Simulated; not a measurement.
The cell below belongs to a search over invented structures; it isn't taken from experiment.

Input and command of a plane-wave DFT calculation:

```yaml
crystal:
  lattice:
    - [7.8627939119, 0.0, 0.0]
    - [0.0, 4.1388861834, 0.0]
    - [0.0, 0.0, 6.8736732714]
  atoms:
    - { symbol: "Y", position: [0.0, 0.5, 0.5] }
    - { symbol: "Y", position: [0.25, 0.5, 0.9692339859] }
    - { symbol: "Y", position: [0.75, 0.5, 0.0307660141] }
    - { symbol: "Y", position: [0.5, 0.5, 0.5] }
    - { symbol: Ge, position: [0.4576999944, 0.0, 0.1830758488] }
    - { symbol: Ge, position: [0.9576999944, 0.0, 0.8169241512] }
    - { symbol: Ge, position: [0.25, 0.0, 0.6314457748] }
    - { symbol: Ge, position: [0.0423000056, 0.0, 0.1830758488] }
    - { symbol: Ge, position: [0.5423000056, 0.0, 0.8169241512] }
    - { symbol: Ge, position: [0.75, 0.0, 0.3685542252] }
basis:
  ecutwfc: 420
kpoints:
  mp_grid: { grid: [6, 10, 6] }
hamiltonian:
  xc: pbe
scf:
  occupations: { method: gaussian, width: 0.1 }
output:
  forces: true
  stress: true
  eigenvalues: true
relax:
  adjacent_minimum: "off"
  f_tol: 0.01
  max_steps: 80
  cell: { stress_tol: 0.05 }
```

```bash
dft run input.yaml --threads 1 --pin off --max-ram 2560MiB --backend cpu --events-out ev --progress --plain --runs-dir out
```

Processor: Intel(R) Xeon(R) 6975P-C (Granite Rapids), 1 thread, on a host shared with other jobs.

**Question.** How long does it run, and how much memory does it take?

**Answer.** About 2.8 min, peak memory 1.3 GiB. It solves 77 bands at 96 k points (after reduction by symmetry) with about 4393 plane waves (on the last cell), in 25 SCF iterations over 4 ionic steps.
